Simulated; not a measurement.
The calculation used an electronic-structure code, DFT PBE, scalar-relativistic, plane waves, PAW. All cells share a 420 eV cutoff and Γ-centred k meshes spaced at most about 0.3 Å⁻¹ (about 0.25 or finer for metals, 2π included). No spin polarisation.

These are static total energies at zero pressure.

Compare these two cells of Rb₃Ag, each relaxed at this level.

A.

```yaml
crystal:
  lattice:
    - [5.01498, 0.00000, 0.00000]
    - [-2.50749, 4.34310, 0.00000]
    - [0.00000, 0.00000, 12.91309]
  atoms:
    - { symbol: Rb, position: [0.66667, 0.33333, 0.82793] }
    - { symbol: Rb, position: [0.66667, 0.33333, 0.17207] }
    - { symbol: Rb, position: [0.33333, 0.66667, 0.50000] }
    - { symbol: Ag, position: [0.00000, 0.00000, 0.00000] }
```

B.

```yaml
crystal:
  lattice:
    - [0.00000, 4.80858, 4.80858]
    - [4.80858, 0.00000, 4.80858]
    - [4.80858, 4.80858, 0.00000]
  atoms:
    - { symbol: Rb, position: [0.50000, 0.50000, 0.50000] }
    - { symbol: Rb, position: [0.25000, 0.25000, 0.25000] }
    - { symbol: Rb, position: [0.75000, 0.75000, 0.75000] }
    - { symbol: Ag, position: [0.00000, 0.00000, 0.00000] }
```

Question: Which would you expect to be lower, and how large is the difference?

Answer: A is lower, by 58 meV/atom. A has space group P-6m2 (No. 187), 70.3 Å³/atom and no gap on its mesh; B has the BiF3 (D0_3) type, space group Fm-3m (No. 225), 55.6 Å³/atom and no gap. Counting all near atoms (those within 1.25 times the shortest distance at each site; a plus sign parts nearer from farther groups; a slash parts the counts of unlike sites), A has Rb 3+1/12, Ag 6 and B has Rb 8+6, Ag 8+6. The lower one is the more open, so pressure narrows the difference. Even the lower one lies +0.08 eV/atom against the reference forms of the elements (uncorrected), so neither is stable at this level. In A, around Rb on a site of symmetry 3m lie 3 Ag at 3.65 Å, 1 Rb at 4.44 Å and 9 Rb at 5.01–5.13 Å; Rb on a site of symmetry -6m2 is surrounded by 12 Rb at 5.01–5.13 Å; Ag has 6 Rb at 3.65 Å. In B, around Rb on a site of symmetry m-3m lie 8 Rb at 4.16 Å and 6 Ag at 4.81 Å; around Rb on a site of symmetry -43m lie 4 Ag at 4.16 Å, 4 Rb at 4.16 Å and 6 Rb at 4.81 Å; Ag has 8 Rb at 4.16 Å and 6 Rb at 4.81 Å. Both come from invented guesses. Shaken at random and relaxed again, A came back. The lowest form computed isn't among them: it has the AlF3 type, space group R-3c (No. 167), 70.1 Å³/atom and lies 24 meV/atom below the best shown.

Cells without such a test can be saddle points. Some types were kept out of the candidates beforehand, so the set may lack a known form.
